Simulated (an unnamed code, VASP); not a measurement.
**Two plane-wave programs on Ni**

File INCAR:

```
  PREC = Accurate
  ENCUT = 520
  EDIFF = 1E-6
  ISMEAR = -1
  SIGMA = 0.1
  LREAL = F
  LASPH = T
  NELM = 80
  ALGO = Fast
  ISIF = 2
  LWAVE = F
  LCHARG = T
  GGA = RP
  LELF = T
  LVHAR = T
  NBANDS = 11
```

Contents of KPOINTS:

```
regular mesh
0
Gamma
  18 18 18
```

Contents of POSCAR:

```
Ni
1.0
   -1.4657337873      1.4657337873      1.4657337873
    1.4657337873     -1.4657337873      1.4657337873
    1.4657337873      1.4657337873     -1.4657337873
Ni
1
Direct
    0.0000000000      0.0000000000      0.0000000000
```

Input for the unnamed code:

```yaml
crystal:
  lattice:
    - [-1.4657337873, 1.4657337873, 1.4657337873]
    - [1.4657337873, -1.4657337873, 1.4657337873]
    - [1.4657337873, 1.4657337873, -1.4657337873]
  atoms:
    - { symbol: Ni, position: [0.0, 0.0, 0.0] }
hamiltonian:
  xc: rpbe
  pseudopotentials:
    kind: paw
    paw:
      Ni: "pseudopotentials/Ni.paw"
basis:
  ecutwfc: 420
  fft_grid_basis: typed
kpoints:
  mp_grid: { grid: [18, 18, 18], shift: [0, 0, 0] }
magnetization:
  spin_polarized: false
scf:
  occupations: { method: fermi_dirac, width: 0.1 }
  lower_state_search: "off"
output:
  stress: true
  write_density: true
  write_potential: true
  elf: true
  volumetric_format: npy
```

Alike in both runs: task single point; functional RPBE; k mesh 18 × 18 × 18; occupations fermi-dirac, width 0.1 eV; no spin polarisation.

```csv
,VASP,unnamed code
version,VASP 6.6.1,unnamed code
potentials or method,"VASP PAW PBE potentials, release 64 (Ni)","plane waves (420 eV) with PAW, scalar-relativistic"
plane-wave cutoff (eV),520,420
valence electrons in the cell,10,18
```

```csv
,VASP,unnamed code,unnamed code less VASP
pressure (GPa),-15.2,-15.2,+0.04
```

With one functional, cell and mesh, what is left measures potentials, basis and numerics. The two sets of potentials don't hold the same shells in valence.

Caveats: so large a pressure means that the cell lies far from this level's equilibrium, or that cutoff or potentials fall short (VASP); the potentials were made for another functional, which shifts forces and pressure (VASP); the run has no spin polarisation. Spin polarisation is off, so any magnetic state and its effect on volume and gap are missing.
